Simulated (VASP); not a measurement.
# BBrCl₂: how does this run end? (ionisation energy of a molecule)

BBrCl₂, molecule in box, 4 atoms in the cell. r2SCAN; PAW potentials Cl, B, Br (PBE set).

INCAR.step1:
```
SYSTEM = BBrCl2
ALGO = All ; DIPOL = 0.5 0.5 0.5
EDIFF = 1E-6 ; ENCUT = 420
IDIPOL = 4 ; ISEARCH = 1
ISMEAR = 0 ; ISYM = 0
LASPH = .True. ; LCHARG = .False.
LDIPOL = .True. ; LMIXTAU = .True.
LREAL = .False. ; LWAVE = .False.
METAGGA = R2SCAN ; NELM = 120
PREC = Accurate ; SIGMA = 0.01
```

INCAR.step2, as INCAR.step1 but for:
```
- NELM = 120
+ NELECT = 23.0
+ NELM = 200
```

KPOINTS:
```
Automatic mesh
0
Gamma
  1 1 1
  0 0 0
```

POSCAR:
```
BBrCl2
1.0
   12.7000000000      0.0000000000      0.0000000000
    0.0000000000     12.7000000000      0.0000000000
    0.0000000000      0.0000000000     12.7000000000
Cl B Br
2 1 1
Direct
    0.5626610316      0.5795716683      0.6063223258
    0.5518044022      0.3947833094      0.4584622223
    0.5198330146      0.5239904534      0.4891314970
    0.4373389684      0.6052166906      0.3936776742
```

Commands (each step's output is kept before the next begins):
```
cat potpaw_PBE.64/Cl/POTCAR potpaw_PBE.64/B/POTCAR potpaw_PBE.64/Br/POTCAR > POTCAR
cp INCAR.step1 INCAR
mpirun -np 4 vasp_gam > vasp.out
rm WAVECAR CHG
cp INCAR.step2 INCAR
mpirun -np 4 vasp_gam > vasp.out
```

## Answer

The run ends normally, but its results are wrong: vertical ionisation energy 10.874 in place of 10.612 eV.

Cause: cation without spin. Taking one electron from a closed shell leaves an unpaired one.

Changes that mend it:
```
(step 2)
+ ISPIN = 2
+ MAGMOM = 0.25 0.25 0.25 0.25
+ NUPDOWN = 1
```

The working inputs serve as the yardstick here. Their own meshes and cutoffs needn't be converged.

Run times: 3 timed runs behind this (inputs of 4 atoms) took 2.5 to 75 min of wall time each, on 4 MPI ranks of Intel Xeon 6975P-C (Granite Rapids). Among them: r2SCAN relaxation, 75 min. The hosts were shared with other jobs, which can slow a run.
